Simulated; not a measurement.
## Is this Nb₃N₂ structure a true minimum?

The cell was found from a proposed guess, not taken from experiment.

Theory: DFT PBE, scalar-relativistic, plane waves, PAW. Cutoff 420 eV; k points 12×12×12 on the computed 5-atom cell (Γ-centred); Gaussian smearing, width 0.10 eV; no spin polarisation.

The cell below (5 atoms, space group Immm (No. 71)) is relaxed within its symmetry.

```
Nb N
1.0
    -1.53787    2.20224    4.60784
     1.53787   -2.20224    4.60784
     1.53787    2.20224   -4.60784
Nb N
3 2
Direct
  0.16492 0.66492 0.50000
  0.83508 0.33508 0.50000
  0.50000 0.00000 0.50000
  0.33297 0.33297 0.00000
  0.66703 0.66703 0.00000
```

For the test a repeat of it with 10 atoms (edges 5.33, 5.33, 5.37 Å) was strained at random (σ = 1.5 % a component), the atoms were moved at random (σ = 0.05 Å), and all was relaxed again on a coarse 6×6×4 mesh (in the run’s order of axes) with 0.20 eV smearing, with no symmetry imposed.

**Question.** Is the structure stable against such a distortion?

**Answer.** It returns, within 1 meV/atom of the unmoved cell on that mesh and with the same symmetry when read at 0.1 Å. So it is stable against the distortions that fit this cell and that this random move excites. Modes that don't fit the cell aren't tested.

Wall-clock times, where recorded: PBE single point (10 atoms), 40 s; PBE cell relaxation (2 runs, 5 to 10 atoms), 5.5 to 9.4 min each. They ran on one thread of Intel Xeon at 2.5 GHz (Skylake/Cascade Lake). This isn't a like-for-like benchmark. The hosts were shared, and the program was a development build.
